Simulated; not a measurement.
# Energy ranking of Ti3Si8Mo structures

Theory: DFT PBE, scalar-relativistic, plane waves, PAW. All cells share a 420 eV cutoff and Γ-centred k meshes spaced at most about 0.3 Å⁻¹ (about 0.25 or finer for metals, 2π included). No spin polarisation.

The zero of energy is the elements' standard structures at the same level; no fitted shifts are applied.

These are static total energies at zero pressure. Only the structures computed here compete, so a lower one can exist. For metals, differences of a few meV/atom aren't resolved.

Invented guesses were relaxed alike, and ends that match in structure were merged. ΔE counts from the first row. Coordination counts Si atoms around Mo and Ti (those within 1.25 times the shortest such distance or 1.15 times the sum of covalent radii). The ends were matched against large subsets of the Crystallography Open Database and the Materials Project, so a missing match doesn't prove that a structure is unreported.

```
#                      reached from  type and space group  atoms  Å³/atom  coordination  ΔE (meV/atom)  gap on mesh (eV)  in databases
1  Ti/Mo ordered on a cell of Si2Mo      P4/mmm (No. 123)     12     14.1  Ti 10, Mo 10              0              0.00      no match
2  Ti/Mo ordered on a cell of Si2Mo      P4/mmm (No. 123)     12     14.1  Ti 10, Mo 10              1              0.00      no match
3  Ti/Mo ordered on a cell of Si2Mo         Cmmm (No. 65)     12     14.1  Ti 10, Mo 10              4              0.00      no match
```

The first two are tied within the noise. The first: Space group P4/mmm (No. 123), tetragonal, a = 4.547 Å, c = 8.190 Å. Ti on a site of symmetry mmm is surrounded by 10 Si at 2.67–2.75 Å and 4 Ti at 3.22 Å; Ti on a site of symmetry 4/mmm is surrounded by 10 Si at 2.62–2.64 Å and 4 Mo at 3.22 Å; Si on a site of symmetry 4mm has 5 Si at 2.65–2.79 Å, 4 Ti at 2.67 Å, 1 Mo at 2.70 Å and 4 Si at 3.22 Å; Si on a site of symmetry 2mm has 5 Si at 2.61–2.69 Å, 2 Mo at 2.64 Å, 3 Ti at 2.64–2.75 Å and 4 Si at 3.22 Å; around Mo lie 10 Si at 2.64–2.70 Å and 4 Ti at 3.22 Å; 1 more site not described. Its energy over the elements is −0.41 eV/atom. A negative formation energy is needed for stability but isn't enough: competing phases decide. An observed structure of this formula, if there is one, may be missing.

```yaml
crystal:
  lattice:
    - [4.54684, 0.00000, 0.00000]
    - [0.00000, 4.54684, 0.00000]
    - [0.00000, 0.00000, 8.19009]
  atoms:
    - { symbol: Ti, position: [0.00000, 0.50000, 0.50000] }
    - { symbol: Ti, position: [0.50000, 0.00000, 0.50000] }
    - { symbol: Ti, position: [0.50000, 0.50000, 0.00000] }
    - { symbol: Si, position: [0.00000, 0.00000, 0.67016] }
    - { symbol: Si, position: [0.00000, 0.50000, 0.16445] }
    - { symbol: Si, position: [0.50000, 0.00000, 0.16445] }
    - { symbol: Si, position: [0.50000, 0.50000, 0.68025] }
    - { symbol: Si, position: [0.00000, 0.00000, 0.32984] }
    - { symbol: Si, position: [0.00000, 0.50000, 0.83555] }
    - { symbol: Si, position: [0.50000, 0.00000, 0.83555] }
    - { symbol: Si, position: [0.50000, 0.50000, 0.31975] }
    - { symbol: Mo, position: [0.00000, 0.00000, 0.00000] }
```

The second: Space group P4/mmm (No. 123), tetragonal, a = 3.201 Å, c = 16.517 Å. Around Ti on a site of symmetry 4mm lie 10 Si at 2.67–2.74 Å and 4 Ti at 3.20 Å; around Ti on a site of symmetry 4/mmm lie 10 Si at 2.69–2.73 Å and 4 Ti at 3.20 Å; Si on its first site has 5 Si at 2.62–2.66 Å, 4 Mo at 2.63 Å, 1 Ti at 2.74 Å and 4 Si at 3.20 Å; around Mo lie 10 Si at 2.63–2.66 Å and 4 Mo at 3.20 Å; 3 more sites not described. Counting Si atoms around Mo and Ti, the first and the second both have Ti 10, Mo 10. Cells relaxed within their symmetry can be saddle points.

The three arrangements are nearly degenerate, so the calculation supports no clear preference between dispersing Mo among Ti and gathering it into separate layers. All are decorations of the same disilicide framework, and in the two described in detail both metals keep ten Si neighbours at similar distances. Exchanging Ti and Mo therefore leaves most of the metal d–Si p bonding intact. Such a small ordering energy suggests that configurational entropy would favour Ti/Mo disorder at synthesis temperatures.

The negative formation energy mainly reflects metal–silicon bonding, not a special affinity between Ti and Mo. In molybdenum disilicide the Fermi level lies near a pseudogap. Replacing Mo, from group 6, with Ti, from group 4, removes electrons and probably empties some bonding states, weakening the electronic preference for this framework. Titanium disilicide itself adopts a different, orthorhombic structure, and mixed Ti–Mo disilicides are known in a hexagonal one. The ranking thus addresses metal ordering within one framework, not whether that framework is preferred at this Ti-rich composition.
